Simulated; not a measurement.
AlB2-type EuGa2

The computed numbers are results of PBE, scalar-relativistic (collinear spin) in a plane-wave PAW code at 420 eV, 7×7×6 k-mesh, Gaussian smearing of 0.05 eV. The datasets are the program's generated set soft_2.

```cif
data_structure
_symmetry_space_group_name_H-M 'P 1'
_symmetry_Int_Tables_number 1
_cell_length_a 4.3217
_cell_length_b 8.6433
_cell_length_c 4.4409
_cell_angle_alpha 90.000
_cell_angle_beta 90.000
_cell_angle_gamma 120.000
_cell_volume 143.66
loop_
_atom_site_label
_atom_site_type_symbol
_atom_site_fract_x
_atom_site_fract_y
_atom_site_fract_z
_atom_site_occupancy
Eu1 Eu 0.00000 0.00000 0.00000 1
Ga1 Ga 0.33333 0.33333 0.50000 1
Ga2 Ga 0.66667 0.16667 0.50000 1
Eu2 Eu 0.00000 0.50000 0.00000 1
Ga3 Ga 0.33333 0.83333 0.50000 1
Ga4 Ga 0.66667 0.66667 0.50000 1
```

The compound is reported in the structure type of the start.

Starting moments: Eu 7.4 μB on each such atom, all parallel.

The run ends ferromagnetic, with site spin moments Eu 6.75 μB.

The cell above (space group P6/mmm at a tolerance of 0.05 Å) comes from a relaxation within its symmetry on a finer mesh. All atoms were then moved at random (spread 0.05 Å) and the cell was relaxed without symmetry.

**Question.** Does the structure survive?

**Answer.** It returns: the energy ends within 0.1 meV/atom of the undisturbed cell and space group P6/mmm is found again (tolerance 0.05 Å). The test covers only distortions that fit this cell.

(step (a selection, trial steps included), E − E(end) (meV/atom)): (1, 24.1), (2, 3.9), (3, 0.1), (4, 0.0), (5, 0.0)

Without a U the 4f levels of Eu lie too near the Fermi level, so their share of the states there, and what hangs on it, is overstated. These numbers lack spin–orbit coupling. Site moments are of spin, integrated over atomic spheres. No antiparallel order was tried. The k-mesh is coarse, so small energy differences aren't converged.

Wall times with 6 atoms in the input, where recorded: PBE single point, 70 s; PBE cell relaxation, 18 min. They ran on 2 threads of Arm Neoverse V2. Launch command: `dft run input.yaml --threads 2 --pin off --max-ram 2662MiB --backend cpu --events-out ev --progress --plain --runs-dir out`. This isn't a like-for-like benchmark. The hosts were shared with other jobs. The program was a development build.
